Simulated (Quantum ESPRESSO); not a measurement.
An input for Quantum ESPRESSO 7.5 (SrHg3O4):

File run.py:

```python
import numpy as np
from ase.calculators.espresso import Espresso, EspressoProfile
from ase.io import read

atoms = read('POSCAR')

input_data = {
    'control': {'calculation': 'scf', 'prefix': 'pwscf', 'outdir': './tmp', 'tprnfor': True, 'tstress': True, 'disk_io': 'nowf'},
    'system': {'ecutwfc': 45.0, 'ecutrho': 360.0, 'nbnd': 46, 'input_dft': 'vdw-df', 'occupations': 'smearing', 'smearing': 'fd', 'degauss': 0.01469973, 'lspinorb': True},
    'electrons': {'conv_thr': 1.6e-09, 'electron_maxstep': 60, 'mixing_beta': 0.5},
}
pseudopotentials = {'O': 'o_pbe_v1.2.uspp.F.UPF', 'Sr': 'sr_pbe_v1.uspp.F.UPF', 'Hg': 'hg_pbe_v1.uspp.F.UPF'}
profile = EspressoProfile(command='pw.x', pseudo_dir='pseudo')
dft = Espresso(profile=profile, input_data=input_data, pseudopotentials=pseudopotentials, kpts=(6, 6, 6), koffset=(0, 0, 0))
atoms.calc = dft

print(f'energy {atoms.get_potential_energy():.8f} eV')
print('forces (eV/A)')
print(np.round(atoms.get_forces(), 6))
print('stress (eV/A^3, Voigt)')
print(np.round(atoms.get_stress(), 8))
print(f'Fermi level {dft.get_fermi_level():.4f} eV')
```

File POSCAR:

```
SrHg3O4
1.0
    4.9268316100      0.0000000000      0.0000000000
    0.0000000000      4.9268316100      0.0000000000
    0.0000000000      0.0000000000      4.9268316100
Sr Hg O
1 3 4
Direct
    0.0000000000      0.0000000000      0.0000000000
    0.0000000000      0.5000000000      0.5000000000
    0.5000000000      0.0000000000      0.5000000000
    0.5000000000      0.5000000000      0.0000000000
    0.5000000000      0.0000000000      0.0000000000
    0.5000000000      0.5000000000      0.5000000000
    0.0000000000      0.0000000000      0.5000000000
    0.0000000000      0.5000000000      0.0000000000
```

Potentials or basis: GBRV 1.5 PBE.

Run with:

```bash
$ OMP_NUM_THREADS=1 python run.py
```

Q: Does this run start?

A: The run stopped without a result. It printed:

Output:

```text
Traceback (most recent call last):
  File "<dir>", line 17, in <module>
  File "ase/atoms.py", line 1971, in get_potential_energy
  File "ase/abc.py", line 25, in get_potential_energy
  File "ase/calculator.py", line 517, in get_property
  File "ase/genericfileio.py", line 336, in calculate
  File "ase/espresso.py", line 86, in execute
  File "ase/genericfileio.py", line 104, in run
  File "python3.12/subprocess.py", line 413, in check_call
subprocess.CalledProcessError: Command '['pw.x', '-in', 'espresso.pwi']' returned non-zero exit status 1.
```

espresso.pwo:

```text
This program is part of the open-source Quantum ESPRESSO suite
     for quantum simulation of materials; please cite
         "P. Giannozzi et al., J. Phys.:Condens. Matter 21 395502 (2009);
         "P. Giannozzi et al., J. Phys.:Condens. Matter 29 465901 (2017);
         "P. Giannozzi et al., J. Chem. Phys. 152 154105 (2020);
     in publications or presentations arising from this work. More details at

Warning: card &CELL ignored
Warning: card &FCP ignored
Warning: card &RISM ignored

     IMPORTANT: XC functional enforced from input :
     Exchange-correlation= VDW-DF
                           (   1   4   4   0   1   0   0)
     Any further DFT definition will be discarded
     Please, verify this is what you really want

 %%%%%%%%%%%%%%%%%%%%%%%%%%%%%%%%%%%%%%%%%%%%%%%%%%%%%%%%%%%%%%%%%%%%%%%%%%%%%%
     Error in routine setup (1):
     spin orbit requires a non collinear calculation
 %%%%%%%%%%%%%%%%%%%%%%%%%%%%%%%%%%%%%%%%%%%%%%%%%%%%%%%%%%%%%%%%%%%%%%%%%%%%%%

     stopping ...
```

The vdW-DF single point behind this (8 atoms in its input) lasted 0.6 s of wall time on one thread of Intel Xeon Platinum 8488C (Sapphire Rapids). The host was shared with other jobs.
